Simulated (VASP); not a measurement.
A run of VASP 6.6.1 is set up as follows.

File INCAR:

```
SYSTEM = GeH
PREC     = Accurate       ! precision mode
ENCUT    = 600            ! plane-wave cutoff, eV
EDIFF    = 1E-7           ! SCF threshold, eV
ISMEAR   = 0              ! smearing method
SIGMA    = 0.03           ! smearing width, eV
LREAL    = .FALSE.        ! projectors in reciprocal space
LASPH    = .TRUE.         ! aspherical terms in the spheres
NELM     = 80             ! most SCF steps
ALGO     = Normal         ! electronic algorithm
ISIF     = 3              ! what is computed and relaxed
LWAVE    = .FALSE.        ! write WAVECAR
LCHARG   = .FALSE.        ! write CHGCAR
GGA      = CA             ! functional
IBRION   = 2              ! ionic algorithm
NSW      = 90             ! ionic steps
EDIFFG   = -0.005         ! ionic threshold
LATTICE_CONSTRAINTS= .TRUE. .TRUE. .FALSE.
```

File KPOINTS:

```
regular mesh
0
G
  9 9 1
  0 0 0
```

POSCAR

```
GeH                                     
1.0
    3.9693054765      0.0000000000      0.0000000000
   -1.9846527383      3.4375193754      0.0000000000
    0.0000000000      0.0000000000     21.8200000000
  Ge              H             
     2     2
Direct
     0.3333333300000021    0.6666666699999979    0.5167811156915908
     0.6666666699999979    0.3333333300000021    0.4832188843084091
     0.3333333300000021    0.6666666699999979    0.5874422291877968
     0.6666666699999979    0.3333333300000021    0.4125577708122035
```

Potentials or basis: VASP PAW LDA potentials, release 64 (Ge_d, H).

Launch:

```sh
$ cat potpaw_LDA.64/Ge_d/POTCAR potpaw_LDA.64/H/POTCAR > POTCAR
$ mpirun -np 1 vasp_std > vasp.out
```

Question: Estimate the band gap on the k mesh.

Answer: 1.26 eV, direct.

Question: Predict the relaxed cell.

Answer: a = 3.969 Å, b = 3.969 Å, c = 21.820 Å, α = 90.00°, β = 90.00°, γ = 120.00°.

Question: What does it give for the space group after relaxing (to 0.05 Å)?

Answer: P-3m1 (No. 164).

Final structure:
```yaml
crystal:
  lattice:
    - [3.96906, 0.00000, 0.00000]
    - [-1.98453, 3.43731, 0.00000]
    - [0.00000, 0.00000, 21.82000]
  atoms:
    - { symbol: Ge, position: [0.33333, 0.66667, 0.51677] }
    - { symbol: Ge, position: [0.66667, 0.33333, 0.48323] }
    - { symbol: H, position: [0.33333, 0.66667, 0.58745] }
    - { symbol: H, position: [0.66667, 0.33333, 0.41255] }
```

LDA gaps usually lie below the measured ones, often by a third to a half.

Run time: the LDA cell relaxation behind this (4 atoms in its input) needed 1.9 min of wall time on one MPI rank of Intel Xeon Platinum 8488C (Sapphire Rapids). The host was shared, so the time is rough.
